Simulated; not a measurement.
A trial cell of Si2C3, before relaxation:

```yaml
crystal:
  lattice:
    - [-1.61996, 1.61996, 11.23171]
    - [1.61996, -1.61996, 11.23171]
    - [1.61996, 1.61996, -11.23171]
  atoms:
    - { symbol: Si, position: [0.59130, 0.59130, 0.00000] }
    - { symbol: Si, position: [0.19700, 0.19700, 0.00000] }
    - { symbol: Si, position: [0.40870, 0.40870, 0.00000] }
    - { symbol: Si, position: [0.80300, 0.80300, 0.00000] }
    - { symbol: C, position: [0.14400, 0.64400, 0.50000] }
    - { symbol: C, position: [0.35600, 0.85600, 0.50000] }
    - { symbol: C, position: [0.75000, 0.25000, 0.50000] }
    - { symbol: C, position: [0.00000, 0.00000, 0.00000] }
    - { symbol: C, position: [0.96400, 0.46400, 0.50000] }
    - { symbol: C, position: [0.53600, 0.03600, 0.50000] }
```

Level of theory: DFT PBE, scalar-relativistic, plane waves, PAW. Cutoff 420 eV, Gaussian smearing, Γ-centred meshes. Cell and atoms relax first on a coarse mesh, the cell is then made exact in the group found at 0.06 to 0.08 Å, and last on a converged mesh; the steps can't lower the symmetry of their start. No spin polarisation.

A guess keeps its type if space group and coordination stay and the shape of the cell changes little (axis ratios within about 15 %, angles within 6°); the volume may change.

Question: Will the relaxed cell still be of the starting type?

Answer: It keeps its type. The symmetry stays I-4m2 (No. 119). The volume per atom shrinks by 19.0 %, from 11.8 to 9.5 Å³. The shortest distance goes from 1.81 Å (C–C) to 1.73 Å (C–C). The ratio c/a of the conventional cell changes by a factor of 1.04. Counting neighbours within 15 % of an atom's shortest distance, the start has C 4, Si 4 and the end C 4, Si 4.

Formation energies are uncorrected and refer to the elements' standard structures at the same level.

Question: At what energy does it end?

Answer: +0.149 eV/atom. It can't be a ground state, since the elements alone are lower.

The last run used a 12×12×12 mesh for its 10-atom cell and Gaussian smearing of 0.02 eV. The reference form of C is held partly by dispersion forces, which this level lacks. A later test with randomly moved atoms came back to the same energy, though modes that don't fit the test's cell weren't probed.

Of two of the runs behind this (PBE cell relaxation; inputs of 10 atoms), the shorter needed 82 s of wall time and the longer 2.9 min, on one thread of Arm Neoverse V2. Launch command: `dft run input.yaml --threads 1 --pin off --max-ram 2560MiB --backend cpu --events-out ev --progress --plain --runs-dir out`. The hosts were shared, so the times are rough. The program was a development build.
